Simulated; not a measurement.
Molecular dynamics on a 1×1×1 supercell (4 atoms) of ZnCdO₂ (ordering on zincblende), relaxed with r2SCAN. Forces come from r2SCAN: a Langevin thermostat at fixed volume, 100 K, steps of 3 fs. Spin polarisation is off, nuclei are classical, and the run is far too short for thermal averages. The structure comes from a prototype and may be hypothetical.

```yaml
crystal:
  lattice:
    - [1.6815571675, 0.9708474833, 5.6709035814]
    - [-1.6815571675, 0.9708474833, 5.6709035814]
    - [0.0, -1.9416949666, 5.6709035814]
  atoms:
    - { symbol: Zn, position: [0.9994641418, -0.0005358582, -0.0005358582] }
    - { symbol: Cd, position: [0.4967756397, 0.4967756397, 0.4967756397] }
    - { symbol: O, position: [0.3679561402, 0.3679561402, 0.3679561402] }
    - { symbol: O, position: [0.8858040782, 0.8858040782, 0.8858040782] }
kpoints:
  mp_grid: { grid: [4, 4, 4] }
hamiltonian:
  xc: r2scan
scf:
  occupations: { method: fermi_dirac, width: 0.02 }
md:
  ensemble: nvt_langevin
  temperature: 100
  timestep: 3.0
  n_steps: 30
  initial_velocities: maxwell_boltzmann
  seed: 5309
```

Run as `dft run input.yaml --threads 4 --pin off --max-ram 3686MiB --backend cpu --events-out ev --progress --plain --runs-dir out`.

Question: What wall time did it need on 4 threads of Arm Neoverse N1, on a shared host, and what peak of host memory did it reach?

Answer: About 2.5 min, with a peak of 0.63 GiB.

Question: How do temperature and energy develop?

Answer: The temperature starts at 75 K, is lowest at step 10 (42 K, 30 fs) and ends at 147 K. The atoms start on their lattice sites with kinetic energy alone, so much of it first passes into potential energy. The first value is 3/4 of the setting, since velocities are drawn without the motion of the centre of mass and T is counted over all atoms. By the last step the atoms have moved 0.09 Å in the root mean square, the drift of the whole cell taken out, 0.11 Å at most.
```tsv
step	t (fs)	T (K)	free energy F from step 0 (meV/atom)	kinetic energy (meV/atom)	largest force (eV/Å)
0	0	75	0.0	9.7	0.01
1	3	79	0.4	10.2	0.14
2	6	80	1.4	10.3	0.27
3	9	73	2.8	9.4	0.38
4	12	57	4.3	7.4	0.48
5	15	47	5.8	6.0	0.55
6	18	45	7.3	5.8	0.62
7	21	44	8.4	5.7	0.66
8	24	44	9.0	5.7	0.68
9	27	43	9.1	5.6	0.67
10	30	42	9.1	5.5	0.66
11	33	66	8.8	8.5	0.62
12	36	77	8.7	9.9	0.57
13	39	84	8.6	10.9	0.52
14	42	99	8.6	12.7	0.54
15	45	106	8.8	13.8	0.57
16	48	144	9.1	18.6	0.58
17	51	133	9.5	17.2	0.56
18	54	121	10.3	15.7	0.64
19	57	97	11.4	12.6	0.76
20	60	98	12.4	12.6	0.86
21	63	81	12.7	10.4	0.92
22	66	95	12.0	12.3	0.92
23	69	93	10.9	12.0	0.87
24	72	106	9.3	13.7	0.79
25	75	133	7.2	17.2	0.65
26	78	141	5.2	18.2	0.47
27	81	132	4.1	17.1	0.40
28	84	124	3.8	16.0	0.38
29	87	129	4.3	16.7	0.35
30	90	147	5.3	19.0	0.34
```

Positions (Å) and forces (eV/Å) at step 30:
```
Zn   1.673   1.131   5.725     0.078  -0.207  -0.252
Cd   0.032  -0.033   8.479     0.019   0.085   0.306
O    0.008   0.127   6.297    -0.052   0.097   0.175
O    0.035  -0.017  15.138    -0.044   0.025  -0.229
```
